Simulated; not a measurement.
All numbers below come from an electronic-structure code, DFT PBE, scalar-relativistic, plane waves, PAW. All cells share a 420 eV cutoff and Γ-centred k meshes spaced about 0.3 Å⁻¹ or finer (0.25 for metals, 2π included). No spin polarisation.

All energies are static (0 K, no zero-point motion).

Two forms of Hf₇Cl were relaxed alike.

A.

```
CELL_PARAMETERS angstrom
3.21444 0.00000 0.00000
-1.60722 2.78378 0.00000
0.00000 0.00000 19.54261
ATOMIC_POSITIONS crystal
Hf 0.33333 0.66667 0.11348
Hf 0.66667 0.33333 0.88652
Hf 0.00000 0.00000 0.23778
Hf 0.33333 0.66667 0.37085
Hf 0.00000 0.00000 0.76221
Hf 0.66667 0.33333 0.62915
Hf 0.00000 0.00000 0.50000
Cl 0.00000 0.00000 0.00000
```

B.

```
CELL_PARAMETERS angstrom
6.48085 0.00000 0.00000
0.00000 6.48085 0.00000
0.00000 0.00000 4.23478
ATOMIC_POSITIONS crystal
Hf 0.00000 0.50000 0.50000
Hf 0.50000 0.00000 0.50000
Hf 0.74301 0.74301 0.00000
Hf 0.25699 0.25699 0.00000
Hf 0.25699 0.74301 0.00000
Hf 0.74301 0.25699 0.00000
Hf 0.50000 0.50000 0.50000
Cl 0.00000 0.00000 0.50000
```

**Question.** Which is lower in energy, and by how much?

**Answer.** A is lower, by 243 meV/atom. A has space group P-3m1 (No. 164), 21.9 Å³/atom and no gap on its mesh; B has space group P4/mmm (No. 123), 22.2 Å³/atom and no gap. Counting Hf atoms around Cl (those within 1.25 times the shortest such distance or 1.15 times the sum of covalent radii, 1.27 where that leaves under three), A has Cl 6 and B has Cl 12. In A, Hf on a site of symmetry 3m is surrounded by 3 Cl at 2.89 Å and 9 Hf at 3.06–3.21 Å; Hf on a second site of symmetry 3m is surrounded by 12 Hf at 3.06–3.21 Å; Cl is surrounded by 6 Hf at 2.89 Å and 6 Cl at 3.21 Å; 2 more sites not described. In B, around Hf on a site of symmetry mmm lie 10 Hf at 3.12–3.24 Å and 2 Cl at 3.24 Å; around Hf on a site of symmetry m2m lie 10 Hf at 3.07–3.33 Å and 2 Cl at 3.17 Å; around Cl lie 12 Hf at 3.17–3.24 Å; 1 more site not described. Both come from trial cells of a structure search, whose lowest cell (P-6m2, 21.6 Å³/atom) lies 30 meV/atom below the lower of the two.

These runs have no spin–orbit coupling, which can matter for Hf. A magnetic state wasn't ruled out in cells without spin, among them P-3m1, P4/mmm. With atoms moved at random, A went lower on a coarse mesh, which no converged run confirmed. Other cells relaxed within their symmetry can be saddle points. Some types were kept out of the candidates beforehand, so the set may lack a known form.

Time and hardware: 3 of the runs behind this (PBE cell relaxation; inputs of 8 atoms) took 74 s to 2.1 min of wall time each, on one thread of AMD EPYC 9R45 (Zen 5). Launch command: `dft run input.yaml --threads 1 --pin off --max-ram 2560MiB --backend cpu --events-out ev --progress --plain --runs-dir out`. The hosts were shared, and the program was a development build.
